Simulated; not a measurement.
Crystal: B.

```xyz
2
Lattice="1.6246 0.0000 0.0000 0.0000 2.8662 0.0000 0.0000 0.0000 3.9144" Properties=species:S:1:pos:R:3 pbc="T T T"
B     0.0000    1.4331    2.3849
B     0.8123    0.0000    1.5295
```

The cell was built by a generator and needn't be a form met in nature.

| Item | Value |
| --- | --- |
| Program | unnamed code |
| Task | relaxation of cell and atoms |
| Functional | RPBE |
| Dispersion | D3(BJ) |
| Potentials or basis | built-in PAW |
| Cutoff | 420 eV (not typed: the program's choice for these potentials) |
| k mesh | 16 × 9 × 7 |
| Occupations | fermi-dirac, width 0.05 eV |
| Spin | no spin polarisation |

At the start: volume 9.11 Å³/atom.

Task: Where does the relaxation end?

Result: It ends after 11 steps and the volume is 7.40 Å³/atom (-18.8 %); space group Pmmn (No. 59, to 0.05 Å).

The path:
```tsv
step	energy change (eV)	largest force (eV/Å)	volume (Å³)
1	0.0000	0.1046	18.23
2	-0.0473	0.0769	17.04
3	-0.0849	0.0290	15.95
4	-0.1021	0.0518	15.08
5	-0.1028	0.0358	14.78
6	-0.1032	0.0584	14.79
7	-0.1039	0.0002	14.85
8	-0.1040	0.0002	14.83
9	-0.1017	0.0013	14.83
10	-0.1019	0.0001	14.79
11	-0.1018	0.0001	14.79
```

Final structure:
```yaml
crystal:
  lattice:
    - [1.61161, 0.00000, 0.00000]
    - [0.00000, 2.78090, 0.00000]
    - [0.00000, 0.00000, 3.30030]
  atoms:
    - { symbol: B, position: [0.00000, 0.50000, 0.63559] }
    - { symbol: B, position: [0.50000, 0.00000, 0.36441] }
```

Caveat: the volume moved by over 15 %; the plane-wave basis is chosen anew once the cell has moved, so the energies of steps on either side of that aren't comparable; the pressure holds a Pulay correction of +0.3 GPa for the finite cutoff; the PAW data sets come from PBE, with cores solved anew for the run's functional, which leaves a small shift of forces and pressure.

The RPBE+D3(BJ) cell relaxation behind this (2 atoms in its input) took 9.9 s (wall time) on 2 threads of Arm Neoverse V2, with a peak memory of 0.29 GiB. Launch command: `dft run input.yaml --threads 2 --pin off --max-ram 5632MiB --backend cpu --events-out ev --progress --plain --runs-dir out`. The host was shared, so the time is rough. The program was a development build.
